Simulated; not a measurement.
## TiGe2 under strain: Ge-73 nuclear quadrupole resonance

Cell: a COD entry, relaxed with PBE at fixed cell and then changed (z compressed by 1 %, ions relaxed).

```
Ti Ge
1.0
     0.00000    4.29700    4.38768
     2.51500    0.00000    4.38768
     2.51500    4.29700    0.00000
Ti Ge
2 4
Direct
  0.00000 0.00000 0.00000
  0.25000 0.25000 0.25000
  0.66999 0.66999 0.33001
  0.33001 0.33001 0.66999
  0.58001 0.58001 0.91999
  0.91999 0.91999 0.58001
```

Atom numbers follow the list; atoms alike are taken as one site, whose name carries the number of the first.

The numbers come from a DFT calculation (PBE, plane waves and PAW, scalar-relativistic, 420 eV cutoff, Γ-centred 12×12×12 k-points, Fermi–Dirac smearing 0.05 eV).

Ge-73: I = 9/2, Q = -196.0 mb (year-2017 value). Static lattice, zero field.

Task: At which frequencies do the Ge-73 NQR lines lie?

Result: For I = 9/2 and η = 0 the lines are |C_Q|/24 times 1, 2, 3 and 4; η shifts the lowest up most. At large η the states mix, and weaker lines appear at sums of the main ones; lines under 5 % of the strongest are left out.

```csv
site,atoms,V_zz (10²¹ V/m²),C_Q (MHz),η,line frequencies (MHz)
Ge,"3, 4, 5, 6",-11.59,54.9,0.30,"3.66, 4.28, 6.75, 7.95, 9.09"
```

With no gap above 0.1 eV, as in a metal, the gradients converge slowly in k; expect changes of a tenth or more on a denser mesh.

The run behind this (6 atoms in its input) needed 1.7 min on one thread of Intel Xeon Platinum 8488C (Sapphire Rapids), with a peak memory of 1.4 GiB. The command was `dft run input.yaml --threads 1 --pin off --max-ram 3072MiB --backend cpu --events-out ev --progress --plain --runs-dir out`. The host was shared, and the program was a development build.
